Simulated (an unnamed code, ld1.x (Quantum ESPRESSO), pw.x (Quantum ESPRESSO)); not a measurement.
**From atom to crystal: PAW potential for Fe (Z = 26)**

| Item | Value |
| --- | --- |
| Element | iron (Fe) |
| Generator | ld1.x (Quantum ESPRESSO) 7.5 |
| Type | PAW |
| Functional | PBE |
| Relativity | scalar-relativistic |
| Frozen core | [Ne] |
| Valence charge | 16 |
| Reference configuration | 3s2 3p6 3d6 4s2 4p0 |
| Partial waves | 3s (bound): rcut 1.10, rcutus 1.55 bohr; 4s (bound): rcut 1.10, rcutus 1.55 bohr; 3p (bound): rcut 1.25, rcutus 1.55 bohr; 4p (bound, empty): rcut 1.25, rcutus 1.55 bohr; 3d (bound): rcut 1.60, rcutus 1.80 bohr; 3d channel at 0.6 Ry: rcut 1.60, rcutus 1.80 bohr |
| Local potential | all-electron potential smoothed inside 1.20 bohr (lloc = -1) |
| Core correction | Bessel-smoothed model core inside 1.05 bohr |
| Augmentation charge | PSQ, radius 0.95 bohr |

Crystal test: fcc Fe in pw.x 7.5, no spin, 16³ k-points, Fermi–Dirac smearing 0.01 Ry, cutoffs 60/740 Ry. The lattice is a test structure that the element need not adopt, and mesh and smearing are coarse. Spin polarisation and strong correlation are left out, which matters for this element.

pw.x input:

```
&control
  calculation='scf', prefix='x', pseudo_dir='./', outdir='./tmp', tstress=.true., disk_io='low'
/
&system
  ibrav=0, nat=1, ntyp=1, ecutwfc=60, ecutrho=740, nbnd=16,
  occupations='smearing', smearing='fd', degauss=0.01
/
&electrons
  conv_thr=1e-09, mixing_beta=0.4, electron_maxstep=70
/
ATOMIC_SPECIES
Fe 1.0 Fe.UPF
CELL_PARAMETERS angstrom
  0.00000000 1.72573308 1.72573308
  1.72573308 0.00000000 1.72573308
  1.72573308 1.72573308 0.00000000
ATOMIC_POSITIONS crystal
Fe 0.0000 0.0000 0.0000
K_POINTS automatic
16 16 16 0 0 0
```

```bash
pw.x < Fe.scf.in > Fe.scf.out
```

Q: How does the run end?

A: Failed (cdiaghg: S matrix not positive definite). The atomic test gives a lowest overlap eigenvalue of -11.03 in the p channel. The ghost test of this file was not conclusive. Its overlap operator is not positive definite. Atomic configuration tests: test run stopped at test 3 of 7 (negative rho). The logarithmic derivative shows an extra or strongly shifted pseudo pole above the reference energy (p near 1.11 Ry). The log shows:

```
Message from routine setup:
     using ibrav=0 with symmetry is DISCOURAGED, use correct ibrav instead
     lattice parameter (alat)  =       4.6120  a.u.
     unit-cell volume          =      69.3661 (a.u.)^3
     number of electrons       =        16.00
     number of Kohn-Sham states=           16
     kinetic-energy cutoff     =      60.0000  Ry
     charge density cutoff     =     740.0000  Ry
     scf convergence threshold =      1.0E-09
     Exchange-correlation= SLA  PW   PBX  PBC
     number of k points=   145  Fermi-Dirac smearing, width (Ry)=  0.0100
     iteration #  1     ecut=    60.00 Ry     beta= 0.40
     Error in routine cdiaghg (59):
     S matrix not positive definite
```
